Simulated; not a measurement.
**Photoemission of Si(111) with Br on 75 % of the top atoms and H on the rest**

What would XPS and angle-resolved spectra of Si(111) with Br on 75 % of the top atoms and H on the rest look like?

Main program and level: unnamed code; DFT, PBE, plane-wave PAW, default files, scalar-relativistic.

### Step 1. Set-up

The cell holds 32 atoms: 3 Br, 5 H and 24 Si. Cell: a = 7.679 Å, b = 7.679 Å, c = 24.774 Å, α = 90.0°, β = 90.0°, γ = 60.0°. It derives from Si. How the cell was made: terminated face; group: Br; share of top atoms: 0.75; rest: H; oxygen in back bonds: 0; lower face: H. Regions: ad, 4 atoms (3 Br and 1 H); L1, 4 atoms (4 Si); L2, 4 atoms (4 Si); L3, 4 atoms (4 Si); mid, 4 atoms (4 Si); rest, 12 atoms (8 Si and 4 H). Vacuum lies along c.

### Step 2. Relaxation

The cut or typed positions aren't at rest, and spectra shift with geometry, so the relaxation comes first. 12 atoms are held to stand for the bulk. A dipole correction cancels the field between unlike faces.

input.yaml

```yaml
crystal:
  lattice:
    - [7.6791796437, 0.0, 0.0]
    - [3.8395898218, 6.6503646517, 0.0]
    - [0.0, 0.0, 24.7737769138]
  atoms:
    - { symbol: Br, position: [0.0, 0.0, 0.717443165] }
    - { symbol: Br, position: [0.5, 0.0, 0.717443165] }
    - { symbol: Br, position: [0.0, 0.5, 0.717443165] }
    - { symbol: H, position: [0.5, 0.5, 0.681518082] }
    - { symbol: Si, position: [0.0, 0.0, 0.626217672] }
    - { symbol: Si, position: [0.5, 0.0, 0.626217672] }
    - { symbol: Si, position: [0.0, 0.5, 0.626217672] }
    - { symbol: Si, position: [0.5, 0.5, 0.626217672] }
    - { symbol: Si, position: [0.833333333, 0.333333333, 0.594581277] }
    - { symbol: Si, position: [0.333333333, 0.333333333, 0.594581277] }
    - { symbol: Si, position: [0.833333333, 0.833333333, 0.594581277] }
    - { symbol: Si, position: [0.333333333, 0.833333333, 0.594581277] }
    - { symbol: Si, position: [0.833333333, 0.333333333, 0.499672093] }
    - { symbol: Si, position: [0.333333333, 0.333333333, 0.499672093] }
    - { symbol: Si, position: [0.833333333, 0.833333333, 0.499672093] }
    - { symbol: Si, position: [0.333333333, 0.833333333, 0.499672093] }
    - { symbol: Si, position: [0.166666667, 0.166666667, 0.468035698] }
    - { symbol: Si, position: [0.666666667, 0.166666667, 0.468035698] }
    - { symbol: Si, position: [0.166666667, 0.666666667, 0.468035698] }
    - { symbol: Si, position: [0.666666667, 0.666666667, 0.468035698] }
    - { symbol: Si, position: [0.166666667, 0.166666667, 0.373126513] }
    - { symbol: Si, position: [0.666666667, 0.166666667, 0.373126513] }
    - { symbol: Si, position: [0.166666667, 0.666666667, 0.373126513] }
    - { symbol: Si, position: [0.666666667, 0.666666667, 0.373126513] }
    - { symbol: Si, position: [0.0, 0.0, 0.341490118] }
    - { symbol: Si, position: [0.5, 0.0, 0.341490118] }
    - { symbol: Si, position: [0.0, 0.5, 0.341490118] }
    - { symbol: Si, position: [0.5, 0.5, 0.341490118] }
    - { symbol: H, position: [0.0, 0.0, 0.282556835] }
    - { symbol: H, position: [0.5, 0.0, 0.282556835] }
    - { symbol: H, position: [0.0, 0.5, 0.282556835] }
    - { symbol: H, position: [0.5, 0.5, 0.282556835] }
kpoints:
  mp_grid: { grid: [3, 3, 1] }
scf:
  occupations: { method: fermi_dirac, width: 0.02 }
  n_extra_bands: 23
hamiltonian:
  xc: pbe
  pseudopotentials: { kind: paw }
output:
  forces: true
  write_potential: true
  volumetric_format: []
efield:
  axis: 3
  dipole_correction: true
relax:
  f_tol: 0.03
  max_steps: 70
  constraints: [{ sites: [20, 21, 22, 23, 24, 25, 26, 27, 28, 29, 30, 31] }]
```

Launch:

```
$ dft run input.yaml --threads 4 --pin off --max-ram 11264MiB --backend cpu --events-out ev --progress --plain --runs-dir out
```

Numbers of over 12 decimals in the logs are rounded to 6 here.

The program printed:

```text
scf.n_extra_bands = 23 over 61 filled bands (N_el = 122.0): the run solves 84 bands
Engine: dft, aarch64-unknown-linux-gnu
Pseudopotentials: kind: paw
Pseudopotential: Br, paw, valence charge 7, recommended cutoff 420 eV (normal), Br.paw
Pseudopotential: H, paw, valence charge 1, recommended cutoff 420 eV (normal), H.paw
Pseudopotential: Si, paw, valence charge 4, recommended cutoff 420 eV (normal), Si.paw
Functional definition: PBE
  parameter kappa = 0.804
  parameter beta = 0.066725
  exchange = pbe_x(kappa = kappa, mu = beta*pi^2/3)
  correlation = pbe_c(beta = beta)
Crystal: 32 atoms, lattice volume = 1265.181 Å³
Basis set: ecut = 420 eV, 24701 PW (Γ), exchange–correlation on 108×108×360 points (8 copies of the dense FFT grid, shifted against one another)
Bands: 84, of which v1, the nominal top of the filled ones, is band 61 counted from 1 (60 counted from 0)
Symmetry: 6 space group operations
Space group: P3m1 (ITA 156), of the structure as read, at distance tolerance 1.1e-4 Å
k-points: 3 of 9 (time reversal used)
Non-local potential: Br, projectors of the file, l = 0: 2, l = 1: 2, l = 2: 2
Non-local potential: H, projectors of the file, l = 0: 2, l = 1: 1
Non-local potential: Si, projectors of the file, l = 0: 2, l = 1: 2, l = 2: 2
PAW form: soft (Blöchl's): semilocal exchange-correlation on the pseudo side does not see the compensation charge
PAW one-centre angular grid: Br, 110 points (default); XC on 64 Gauss nodes
PAW one-centre angular grid: H, 110 points (default); XC on 64 Gauss nodes
PAW one-centre angular grid: Si, 110 points (default); XC on 64 Gauss nodes
Initial density: superposition of atomic densities (neutral atoms: chi_scale 0, normalization atom), corrected by the library's trained network
Initial wavefunctions: pseudopotential atomic-orbital guess
Functional: x = pbe(κ = 0.804, μ = 0.219515), c = pbe(β = 0.066725)
SCF iter   1: F=—  HF=-23690.243306 eV  |F-HF|=—  |Δ(HF+E_count)|=         —  Δρ=1.85e-3  dr2=4.82e-1  ethr=1.77e-3  p=-0.305 e·Å  D=-4.36e-2 V/Å  ΔV_dip=1.08 eV  dr2_dipole=1.93e-2  V_vac-E_F(+/−)=4.76/3.68 eV  ⟨swp⟩=9.0  Hψ=1454  notcnv=0  defer=11
efield: sawtooth ramp at fractional position 0.9500 (placed from the atoms, in the widest stretch of the axis that holds none; the zero of the levels goes with the place), width 0.1000; the density the first Hamiltonian is built on has a dipole p = -0.305 e·Å; the dipole correction subtracts the counter field D = -4.36e-2 V/Å, which shifts the + side's vacuum level by +1.08 eV against the − side's; the planar-averaged density in the ramp window peaks in size at 2.9e-5 e/Å³
preconditioner: auto → Resta (q_TF=auto, 1.848 Å⁻¹)  ε∞=3.0  [insulator: Δε(μ)=1.048 eV  Ē_g=8.103 eV  σ=0.020 eV  W_gap=1.00  n_scr=134 (ndim 8)  ℏωp=11.5 eV  f_vac=0.474  D(μ)=0.00/eV (n_scr^D=0)  ε∞_Penn≈3.0  vacuum switching on, ρ_ref=4.8e-3 e/Å³]
SCF iter   2: F=—  HF=-23690.181892 eV  |F-HF|=—  |Δ(HF+E_count)|=   6.14e-2  Δρ=8.12e-4  dr2=4.31e-2  ethr=3.95e-4  p=-0.213 e·Å  D=-3.05e-2 V/Å  ΔV_dip=0.75 eV  dr2_dipole=5.27e-3  V_vac-E_F(+/−)=4.93/4.18 eV  ⟨swp⟩=3.3  Hψ=376  notcnv=0  defer=40
SCF iter   3: F=—  HF=-23690.178855 eV  |F-HF|=—  |Δ(HF+E_count)|=   3.04e-3  Δρ=3.86e-4  dr2=2.72e-3  ethr=3.53e-5  p=-0.244 e·Å  D=-3.49e-2 V/Å  ΔV_dip=0.86 eV  dr2_dipole=7.76e-4  V_vac-E_F(+/−)=4.93/4.07 eV  ⟨swp⟩=3.0  Hψ=383  notcnv=0  defer=40
SCF iter   4: F=—  HF=-23690.179616 eV  |F-HF|=—  |Δ(HF+E_count)|=   7.61e-4  Δρ=2.03e-4  dr2=1.26e-3  ethr=2.23e-6  p=-0.224 e·Å  D=-3.20e-2 V/Å  ΔV_dip=0.79 eV  dr2_dipole=1.75e-4  V_vac-E_F(+/−)=4.89/4.10 eV  ⟨swp⟩=2.0  Hψ=418  notcnv=0  defer=40
SCF iter   5: F=—  HF=-23690.180058 eV  |F-HF|=—  |Δ(HF+E_count)|=   4.42e-4  Δρ=9.97e-5  dr2=3.15e-4  ethr=1.04e-6  p=-0.226 e·Å  D=-3.23e-2 V/Å  ΔV_dip=0.80 eV  dr2_dipole=1.22e-6  V_vac-E_F(+/−)=4.91/4.11 eV  ⟨swp⟩=2.3  Hψ=312  notcnv=0  defer=40
SCF iter   6: F=—  HF=-23690.180162 eV  |F-HF|=—  |Δ(HF+E_count)|=   1.04e-4  Δρ=3.08e-5  dr2=2.91e-5  ethr=2.58e-7  p=-0.223 e·Å  D=-3.18e-2 V/Å  ΔV_dip=0.79 eV  dr2_dipole=3.44e-8  V_vac-E_F(+/−)=4.90/4.11 eV  ⟨swp⟩=2.0  Hψ=342  notcnv=0  defer=40
SCF iter   7: F=-23690.180172 eV  HF=-23690.180172 eV  |F-HF|=2.25e-7  |Δ(HF+E_count)|=   1.02e-5  Δρ=8.80e-6  dr2=1.98e-6  ethr=1.84e-8  p=-0.222 e·Å  D=-3.17e-2 V/Å  ΔV_dip=0.79 eV  dr2_dipole=8.88e-9  V_vac-E_F(+/−)=4.90/4.12 eV  ⟨swp⟩=12.0  Hψ=2521  notcnv=0
SCF 1 converged in 7 iterations: F = -23690.180172 eV  dr2 = 1.98e-6
  greatest PAW one-centre occupation: 0.918 electrons in one spin orbital (limit 2), on the Br atom at site 2 (counted from 0), in its partial waves of l = 0
relax step   1: F+E_penalty+E_count = -23690.18017243 eV  Δ(F+E_penalty+E_count) = +0.000e0 eV  max|allowed force component| = 2.810e0 eV/Å  Δτ_max = 0.0000 Å  (7 SCF iters, dr2 threshold 2.25e-5 eV, accepted)
Initial density: handed on by an earlier stage of this run
Initial wavefunctions: those handed on with the density
iter 1 solved again at ethr=8.21e-5 eV; its pass at ethr=3.10e-3 eV (dr2=1.00e-1 eV) is discarded
SCF iter   1: F=—  HF=-23690.355769 eV  |F-HF|=—  |Δ(HF+E_count)|=         —  Δρ=3.37e-3  dr2=1.01e-1  ethr=8.21e-5  p=-0.222 e·Å  D=-3.17e-2 V/Å  ΔV_dip=0.79 eV  dr2_dipole=4.29e-5  V_vac-E_F(+/−)=4.88/4.09 eV  ⟨swp⟩=2.0  Hψ=886  notcnv=0  defer=38
efield: sawtooth ramp at fractional position 0.9500 (handed on by an earlier solve), width 0.1000; the density the first Hamiltonian is built on has a dipole p = -0.222 e·Å; the dipole correction subtracts the counter field D = -3.17e-2 V/Å, which shifts the + side's vacuum level by +0.79 eV against the − side's; the planar-averaged density in the ramp window peaks in size at 1.5e-6 e/Å³
preconditioner: auto → Resta (q_TF=auto, 1.848 Å⁻¹)  ε∞=3.0  [insulator: Δε(μ)=1.044 eV  Ē_g=8.081 eV  σ=0.020 eV  W_gap=1.00  n_scr=134 (ndim 8)  ℏωp=11.5 eV  f_vac=0.471  D(μ)=0.00/eV (n_scr^D=0)  ε∞_Penn≈3.0  vacuum switching on, ρ_ref=4.7e-3 e/Å³]
SCF iter   2: F=—  HF=-23690.336650 eV  |F-HF|=—  |Δ(HF+E_count)|=   1.91e-2  Δρ=1.64e-3  dr2=2.14e-2  ethr=8.21e-5  p=-0.225 e·Å  D=-3.22e-2 V/Å  ΔV_dip=0.80 eV  dr2_dipole=1.41e-4  V_vac-E_F(+/−)=4.89/4.09 eV  ⟨swp⟩=2.3  Hψ=376  notcnv=0  defer=38
SCF iter   3: F=—  HF=-23690.332904 eV  |F-HF|=—  |Δ(HF+E_count)|=   3.75e-3  Δρ=2.61e-4  dr2=2.87e-3  ethr=1.75e-5  p=-0.206 e·Å  D=-2.94e-2 V/Å  ΔV_dip=0.73 eV  dr2_dipole=9.76e-4  V_vac-E_F(+/−)=4.83/4.10 eV  ⟨swp⟩=2.7  Hψ=417  notcnv=0  defer=38
[...]
SCF iter   2: F=—  HF=-23690.361482 eV  |F-HF|=—  |Δ(HF+E_count)|=   4.45e-5  Δρ=6.39e-5  dr2=3.74e-5  ethr=1.60e-7  p=-0.217 e·Å  D=-3.10e-2 V/Å  ΔV_dip=0.77 eV  dr2_dipole=7.19e-8  V_vac-E_F(+/−)=4.86/4.09 eV  ⟨swp⟩=2.0  Hψ=423  notcnv=0  defer=38
SCF iter   3: F=—  HF=-23690.361282 eV  |F-HF|=—  |Δ(HF+E_count)|=   1.99e-4  Δρ=2.01e-5  dr2=8.51e-6  ethr=3.07e-8  p=-0.217 e·Å  D=-3.10e-2 V/Å  ΔV_dip=0.77 eV  dr2_dipole=1.06e-8  V_vac-E_F(+/−)=4.86/4.10 eV  ⟨swp⟩=2.0  Hψ=397  notcnv=0  defer=38
SCF iter   4: F=—  HF=-23690.361282 eV  |F-HF|=—  |Δ(HF+E_count)|=   5.26e-7  Δρ=4.35e-6  dr2=5.39e-7  ethr=6.97e-9  p=-0.217 e·Å  D=-3.10e-2 V/Å  ΔV_dip=0.77 eV  dr2_dipole=4.70e-9  V_vac-E_F(+/−)=4.86/4.09 eV  ⟨swp⟩=2.0  Hψ=302  notcnv=0  defer=38
SCF iter   5: F=-23690.361282 eV  HF=-23690.361282 eV  |F-HF|=2.31e-8  |Δ(HF+E_count)|=   9.03e-8  Δρ=1.56e-6  dr2=7.78e-8  ethr=8.20e-11  p=-0.217 e·Å  D=-3.10e-2 V/Å  ΔV_dip=0.77 eV  dr2_dipole=7.26e-9  V_vac-E_F(+/−)=4.86/4.09 eV  ⟨swp⟩=10.0  Hψ=1896  notcnv=0
SCF 4 converged in 5 iterations: F = -23690.361282 eV  dr2 = 7.78e-8
relax step   4: F+E_penalty+E_count = -23690.36128181 eV  Δ(F+E_penalty+E_count) = -4.626e-4 eV  max|allowed force component| = 9.098e-3 eV/Å  Δτ_max = 0.0067 Å  (5 SCF iters, accepted)
NSCF: frozen V_eff on 3 k-points
the band table was solved once a step of the walk had ended and its energy, with any forces and stress, was formed, with the checks that follow a solve (1719 applications of the Hamiltonian). They found nothing against the state; the energy, forces and stress were not computed again (output.eigenvalues in the input reference)
WARN: The output density's exchange-correlation potential varies sharply where the density is thin. Do not read a vacuum level from v_tot or v_xc, or from such a field of the output density. On a cell that repeats whose density bears no net charge and no dipole along the vacuum's axis use v_es (v_loc + v_h of the components); under efield.dipole_correction with no amplitude use v_es + v_field, which holds any externa [...]
SCF converged after 5 iterations
Free energy (F): -23690.361282 eV
Harris-Foulkes:  -23690.361282 eV  (|F-HF|=2.31e-8)
Internal energy: -23690.361282 eV  (E = F + TS)
E sigma→0 (E₀):  -23690.361282 eV
Fermi energy:    0.431395 eV
Dipole field:    D = -0.031000 V/Å  (p = -0.216747 e·Å, saw-weighted, corrected)
Work function:   Φ+ = 4.8629 eV   Φ− = 4.0949 eV
Levels:          The Fermi level and band energies are counted from a zero that moves with the ramp; work functions are not
--- Per-component energies (eV) ---
  E_band       = -645.238929
  E_kinetic    = 1435.964466
  E_local      = -31369.517397  (includes V_loc(G=0)·N_el)
  E_nonlocal   = 842.369456
  E_hartree    = 15014.466273
  E_xc         = -2159.814359
  E_vxc        = -1486.067933  (∫ρ·V_xc dr)
  E_paw        = -19050.693023  (= ΣΔE_a)
  E_vpaw       = -98.770784  (= ΣTr[D̂ρ^β])
  E_aug_tail   = -0.006132  (compensation charges beyond the density's cutoff)
  E_efield     = 0.003360  (sawtooth field / dipole correction)
  E_vefield    = 1.863038  (∫n·V_field dr)
  E_ewald      = 11596.866075
  E_smearing   = -0.000000  (= −TS)
  E_closure    = 0.000000  (closes the sum)
  Σ components = -23690.361282   (vs F -23690.361282, Δ=0.00e0)
--- Forces (eV/Å), atoms counted from 1 ---
  atom   1  Br    -0.00787884    -0.00454885    -0.00014599
  atom   2  Br     0.00787884    -0.00454885    -0.00014599
  atom   3  Br    -0.00000000     0.00909770    -0.00014599
  atom   4  H     -0.00000000     0.00000000    -0.00099698
  atom   5  Si    -0.00285753    -0.00164980     0.00425133
  atom   6  Si     0.00285753    -0.00164980     0.00425133
  atom   7  Si    -0.00000000     0.00329960     0.00425133
  atom   8  Si    -0.00000000    -0.00000000    -0.00367694
  atom   9  Si    -0.00005721     0.00003303    -0.00308627
  atom  10  Si     0.00005721     0.00003303    -0.00308627
  atom  11  Si     0.00000000     0.00000000     0.00437666
  atom  12  Si     0.00000000    -0.00006606    -0.00308627
  atom  13  Si     0.00305600    -0.00176438     0.00087941
  atom  14  Si    -0.00305600    -0.00176438     0.00087941
  atom  15  Si    -0.00000000    -0.00000000    -0.00011668
  atom  16  Si    -0.00000000     0.00352876     0.00087941
  atom  17  Si     0.00000000     0.00000000    -0.00785301
  atom  18  Si    -0.00000000     0.00148854     0.00034004
  atom  19  Si     0.00128911    -0.00074427     0.00034004
  atom  20  Si    -0.00128911    -0.00074427     0.00034004
  atom  21  Si    -0.00000000    -0.00000000    -0.05296963
  atom  22  Si    -0.00000000     0.00209874    -0.08279296
  atom  23  Si     0.00181756    -0.00104937    -0.08279296
  atom  24  Si    -0.00181756    -0.00104937    -0.08279296
  atom  25  Si    -0.00125652    -0.00072545     0.85250296
  atom  26  Si     0.00125652    -0.00072545     0.85250296
  atom  27  Si    -0.00000000     0.00145091     0.85250296
  atom  28  Si     0.00000000     0.00000000     0.84793351
  atom  29  H      0.00034311     0.00019810    -0.77555883
  atom  30  H     -0.00034311     0.00019810    -0.77555883
  atom  31  H      0.00000000    -0.00039619    -0.77555883
  atom  32  H     -0.00000000     0.00000000    -0.77589855
  max |Σ_I F_I| component: 3.25e-5 eV/Å
--- Band table (eV) ---
  k-point 0: bands = [... 57 lower, -0.5040, -0.5040, -0.0931, -0.0931, 0.9609, 0.9609, 0.9723, 1.4547, ... 19 higher]
  k-point 1: bands = [... 57 lower, -1.2749, -1.0867, -0.8936, -0.4548, 1.1044, 1.6882, 1.7538, 1.8073, ... 19 higher]
  k-point 2: bands = [... 57 lower, -1.5496, -1.3667, -1.2567, -1.1221, 1.9351, 2.1719, 2.2399, 2.4930, ... 19 higher]
--- Relaxed structure (4 steps of the walk, 4 accepted, 0 SCFs on fresh bases) ---
  F+E_penalty+E_count = -23690.36128181 eV   max|allowed force component| = 9.098e-3 eV/Å
  atoms:
    - { symbol: Br, position: [0.000187666, 0.000187666, 0.717951] }
    - { symbol: Br, position: [0.499625, 0.000187666, 0.717951] }
    - { symbol: Br, position: [0.000187666, 0.499625, 0.717951] }
    - { symbol: H, position: [0.500000, 0.500000, 0.689304] }
    - { symbol: Si, position: [0.000286053, 0.000286053, 0.627149] }
    - { symbol: Si, position: [0.499428, 0.000286053, 0.627149] }
    - { symbol: Si, position: [0.000286053, 0.499428, 0.627149] }
    - { symbol: Si, position: [0.500000, 0.500000, 0.628874] }
    - { symbol: Si, position: [0.831481, 0.334260, 0.596286] }
    - { symbol: Si, position: [0.334260, 0.334260, 0.596286] }
    - { symbol: Si, position: [0.833333, 0.833333, 0.596085] }
    - { symbol: Si, position: [0.334260, 0.831481, 0.596286] }
    - { symbol: Si, position: [0.833336, 0.333332, 0.500743] }
    - { symbol: Si, position: [0.333332, 0.333332, 0.500743] }
    - { symbol: Si, position: [0.833333, 0.833333, 0.500505] }
    - { symbol: Si, position: [0.333332, 0.833336, 0.500743] }
    - { symbol: Si, position: [0.166667, 0.166667, 0.468518] }
    - { symbol: Si, position: [0.666584, 0.166832, 0.468390] }
    - { symbol: Si, position: [0.166832, 0.666584, 0.468390] }
    - { symbol: Si, position: [0.666584, 0.666584, 0.468390] }
    - { symbol: Si, position: [0.166667, 0.166667, 0.373127] }
    - { symbol: Si, position: [0.666667, 0.166667, 0.373127] }
    - { symbol: Si, position: [0.166667, 0.666667, 0.373127] }
    - { symbol: Si, position: [0.666667, 0.666667, 0.373127] }
    - { symbol: Si, position: [0.0, 0.0, 0.341490118] }
    - { symbol: Si, position: [0.500000, 0.0, 0.341490118] }
    - { symbol: Si, position: [-2.7755575615628914e-17, 0.500000, 0.341490118] }
    - { symbol: Si, position: [0.500000, 0.500000, 0.341490118] }
    - { symbol: H, position: [0.0, 0.0, 0.282557] }
    - { symbol: H, position: [0.500000, 0.0, 0.282557] }
    - { symbol: H, position: [-2.7755575615628914e-17, 0.500000, 0.282557] }
    - { symbol: H, position: [0.500000, 0.500000, 0.282557] }
```

Wall time 33 s (4 threads of Arm Neoverse V2, shared host); peak memory 1.8 GiB.

The steps of the relaxation:

| step | energy less that of the first step (eV) | largest force component (eV/Å) |
| --- | --- | --- |
| 1 | 0.0000 | 2.8097 |
| 2 | -0.1523 | 1.0682 |
| 3 | -0.1806 | 0.1178 |
| 4 | -0.1811 | 0.0091 |

Forces are held to the 6 operations that the run works with; a distortion that breaks them can't arise in this run.

The atoms that moved most (Å):

```csv
atom,dx,dy,dz,length
H4,0.000,0.000,0.193,0.193
Si8,0.000,0.000,0.066,0.066
Si10,0.011,0.006,0.042,0.044
Si9,-0.011,0.006,0.042,0.044
Si12,0.000,-0.012,0.042,0.044
Si11,0.000,0.000,0.037,0.037
Si16,0.000,0.000,0.027,0.027
Si13,0.000,0.000,0.027,0.027
```

This step gave:

```
free energy                                                         : -23690.3613 eV
Fermi energy                                                        : 0.4314 eV
symmetry operations                                                 : 6
gap on the k-mesh                                                   : 1.054 eV
ionisation potential, upper face                                    : 5.388 eV
upper vacuum level less the lowest empty level (Kohn–Sham affinity) : 4.334 eV
ionisation potential, lower face                                    : 4.619 eV
```

The relaxation ends 5.7 meV an atom lower, with a largest force component of 0.0091 eV/Å on the free atoms.

[end of part 1 of 3]

[Logs are printed without paths, hosts, clocks, repeated set-up lines and the standing remarks that a program may print on its own settings, such as how far it seeks lower states.]

[Hosts, paths, dates, database ids (printed as entryN), source tags and the programs' standing remarks are cut or masked in the printed files.]

[Maps of the electrostatic potential energy from the program leave out the sawtooth potential of an applied field or a dipole correction, so their vacuum need not be flat; work functions include it.]
